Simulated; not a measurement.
Method: DFT PBE, scalar-relativistic, plane waves, PAW. All cells share a 420 eV cutoff and Γ-centred k meshes spaced at most about 0.3 Å⁻¹ (about 0.25 or finer for metals, 2π included). No spin polarisation.

Each guess is relaxed in cell and atoms at zero pressure, on a coarse mesh first where it starts far from rest and then on a converged one. The steps can't lower the symmetry of the start, but it can rise. Energies are static (0 K, no zero-point motion).

Two unrelaxed guesses for Zr2GaTeSe:

A.

Space group P3m1 (No. 156). a = 4.347 Å, b = 4.347 Å, c = 7.056 Å, α = 90.00°, β = 90.00°, γ = 120.00°
| atom | site | symmetry | x | y | z |
| --- | --- | --- | --- | --- | --- |
| Zr | 1b | 3m. | 0.3333 | 0.6667 | 0.7468 |
| Zr | 1c | 3m. | 0.6667 | 0.3333 | 0.2541 |
| Ga | 1a | 3m. | 0.0000 | 0.0000 | 0.0125 |
| Te | 1c | 3m. | 0.6667 | 0.3333 | 0.6253 |
| Se | 1b | 3m. | 0.3333 | 0.6667 | 0.3614 |

B.

Space group Cmmm (No. 65). a = 4.290 Å, b = 6.378 Å, c = 8.030 Å, α = 90.00°, β = 90.00°, γ = 90.00°
```tsv
atom	site	symmetry	x	y	z
Zr	4l	mm2	0.5000	0.0000	0.7548
Ga	2c	mmm	0.5000	0.0000	0.5000
Te	2d	mmm	0.0000	0.0000	0.5000
Se	2a	mmm	0.0000	0.0000	0.0000
```

Problem. Where do they end, and which end is lower?

Solution. A ends lower, by 0.81 eV/atom. A: P3m1 at 23.1 Å³/atom → P3m1 at 26.2 Å³/atom; B: Cmmm at 22.0 Å³/atom → P4/mmm at 23.3 Å³/atom. Counting Se or Te atoms around Ga and Zr (for each partner element, those within 1.25 times its shortest distance or 1.15 times the sum of covalent radii, where it is the nearest in units of that sum or under 1.3; a plus sign parts groups by distance over the sum of covalent radii; the shortest distance is added where it exceeds 1.18 times the sum of covalent radii), the end of A has Zr 3, Ga 3 from 4.2 Å and the end of B has Zr 4+4, Ga 4. End of A. Conventional cell: a = 3.765 Å, c = 10.656 Å. Zr on its first site has 3 Ga at 2.78 Å and 3 Te at 2.88 Å; Ga has 6 Zr at 2.78–2.82 Å; Te has 3 Zr at 2.88 Å; Se has 3 Zr at 2.68 Å; 1 more site not described. End of B. Conventional cell: a = 3.758 Å, c = 8.266 Å. Zr is surrounded by 1 Ga at 2.70 Å, 1 Zr at 2.88 Å, 4 Se at 3.02 Å, 4 Zr at 3.76 Å and 4 Te at 3.78 Å; around Ga lie 4 Te at 2.66 Å and 2 Zr at 2.70 Å; around Te lie 4 Ga at 2.66 Å; around Se lie 8 Zr at 3.02 Å.

Ends held by symmetry can be saddle points. No dispersion correction is applied, so the spacing and binding between layers, chains or molecules are poorly described (P3m1), and this can change margins and order among such cells. These runs have no spin–orbit coupling, which can matter for Te. A magnetic state wasn't ruled out in cells without spin, among them P3m1, P4/mmm.
